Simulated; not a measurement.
## Eu: levels along high-symmetry lines

```
Eu
1.0
     3.49298    0.00000    0.00000
     0.00000    3.49298    0.00000
     0.00000    0.00000    3.49298
Eu
1
Cartesian
  0.0000 0.0000 0.0000
```

The conventional cell has a = 3.493 Å, b = 3.493 Å, c = 3.493 Å, α = 90.00°, β = 90.00°, γ = 90.00°. Eu (atom 1) is surrounded by 6 Eu at 3.49 Å.

The structure comes from a relaxation in the same program, started in the sc type, and has space group Pm-3m. Whether it is a known phase or the ground state wasn't checked.

Where the f shell is localised, expect the real compound to differ from this run without U.

Other magnetic orders may lie lower; this is the state that the run reached.

No spin–orbit coupling, which matters for the heavy atoms here.

These are results of DFT, r2SCAN, all-electron LAPW, scalar-relativistic, not measurements.

Sampling and basis: a Γ-centred 11×11×11 k mesh, Fermi–Dirac smearing of 0.05 eV, basis error target 0.5 meV/atom, spin-polarised from start moments Eu 7 μB, ending with a cell moment of 7.17 μB.

Points in fractions of the reciprocal vectors of this cell: Γ (0, 0, 0), X (0, 0.5, 0), M (0.5, 0.5, 0), R (0.5, 0.5, 0.5). The path joins them by straight lines in the order Γ–X–M–Γ–R–X–R–M; legs that retrace an earlier one aren't tabulated. Energies are in eV from the Fermi level.

Task: Is there a gap?

Result: none: bands cross the Fermi level, a metal.

Task: List the levels between -8 and 1.5 eV at the symmetry points.

Result: 
Γ spin-up: -4.14, -0.66 (×3), -0.65 (×3), -0.60, -0.16 (×2)
Γ spin-down: -3.41, 1.11 (×2)
X spin-up: -1.53, -0.87, -0.77, -0.64 (×2), -0.63, -0.52 (×2), 0.29, 0.59
X spin-down: -0.39, 0.74
M spin-up: -1.52, -0.79 (×2), -0.68, -0.64 (×2), -0.52, -0.51, 0.51
M spin-down: -0.93
R spin-up: -0.82, -0.70 (×3), -0.53 (×3), -0.32 (×3)
R spin-down: 0.62 (×3)

Timing: the run behind this needed 48 s of wall time on one thread of Arm Neoverse V2. Command: `dft run input.yaml --threads 1 --pin off --max-ram 3072MiB --backend cpu --events-out ev --progress --plain --runs-dir out`. The host was shared, so the time is rough. The program was a development build.
